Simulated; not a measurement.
# A decomposition energy, worked out: Ga2SeS

Method: DFT PBE, scalar-relativistic, plane waves, PAW. All cells share a 420 eV cutoff and Γ-centred k meshes spaced at most about 0.3 Å⁻¹ (about 0.25 or finer for metals, 2π included). No spin polarisation.

Energies over the elements count from the elements' standard structures at the same level, with no fitted energy shifts.

All energies are static (0 K, no zero-point motion). No dispersion correction is applied, so the spacing and binding between layers, chains or molecules are poorly described (GaS P6_3/mmc, GaSe P6_3/mmc). The reference forms of S and Se are held partly by dispersion forces, which this level lacks.

A trial structure of Ga2SeS (reached from: random cell; relaxed: space group P-6m2 (No. 187), a = 4.021 Å, c = 7.701 Å) has a formation energy of -0.077 eV/atom. At its composition the lowest mixture among the elements and 6 reference phases computed alike (others may be missing) consists of these:

| phase | source | ΔE_f (eV/atom) |
| --- | --- | --- |
| GaS (P6_3/mmc) | Materials Project | -0.660 |
| GaSe (P6_3/mmc) | COD | -0.595 |

Problem. Write the balanced decomposition and find its energy per atom, per formula unit and per mole of formula units.

Solution. Balancing Ga, Se and S gives Ga2SeS → GaS + GaSe. The left side holds 4 atoms, and the products take 2/4 (GaS) and 2/4 (GaSe) of them. The mixture therefore lies at 2/4 × (-0.660) + 2/4 × (-0.595) = -0.628 eV/atom. The reaction energy is -0.628 − (-0.077) = -0.551 eV/atom. Times 4 atoms that is -2.204 eV per Ga2SeS, and times 96.485 it is -213 kJ per mole of Ga2SeS. Decomposition is downhill, so the trial structure is unstable against this mixture.
